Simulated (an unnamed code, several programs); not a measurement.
An ordered 8-atom cell of SrZn3Te4 on the rocksalt lattice (Pm-3m), relaxed with r2SCAN in the unnamed code (plane waves, PAW): space group Pm-3m (No. 221), cubic; a = 6.076 Å in the conventional setting, 28.04 Å³ an atom. Sr has 6 Te at 3.04 Å; Te has 6 Zn at 3.04 Å; Zn has 6 Te at 3.04 Å; Te has 2 Sr at 3.04 Å and 4 Zn at 3.04 Å. The cell was then scaled with its shape and fractional coordinates held. Values at 0 K without nuclear motion; spin polarisation is off, and the phase may be a hypothetical one.

```csv
V (Å³/atom),E (meV/atom)
26.356,15.74
27.197,3.61
28.038,0.00
29.720,12.76
```

(1) Pass a cubic E = c₀ + c₁u + c₂u² + c₃u³, with u = V − 27.828 Å³, through these points.

(2) Where is the minimum, and what bulk modulus follows?

(3) Predict the energy and the pressure at the withheld volume, 28.879 Å³.

Answers

(1) c₀ = 0.18, c₁ = -1.947, c₂ = 5.283, c₃ = -0.3909 (meV and Å³).

(2) dE/du = 0 at u = +0.188, so V₀ = 28.02 Å³. B = V₀ d²E/dV² = 28.02 × (2c₂ + 6c₃u) = 28.02 × 10.125 = 284 meV/Å³, and 1 meV/Å³ is 0.16022 GPa: 45 GPa. A third-order Birch-Murnaghan fit to all five points gives 28.03 Å³ and 45 GPa.

(3) With u = +1.051: E ≈ 3.52 meV and P = −dE/dV ≈ -1.26 GPa. The run gives 3.35 meV and, from its stress, -1.24 GPa.

Cost: 5 of the runs behind this (r2SCAN single point; inputs of 8 atoms) took 12 to 14 s of wall time each (median 13 s), on 2 threads of Arm Neoverse V1. Launch command: `dft run input.yaml --threads 2 --pin off --max-ram 3686MiB --backend cpu --events-out ev --progress --plain --runs-dir out`. The hosts were shared with other jobs. The unnamed code was a development build.
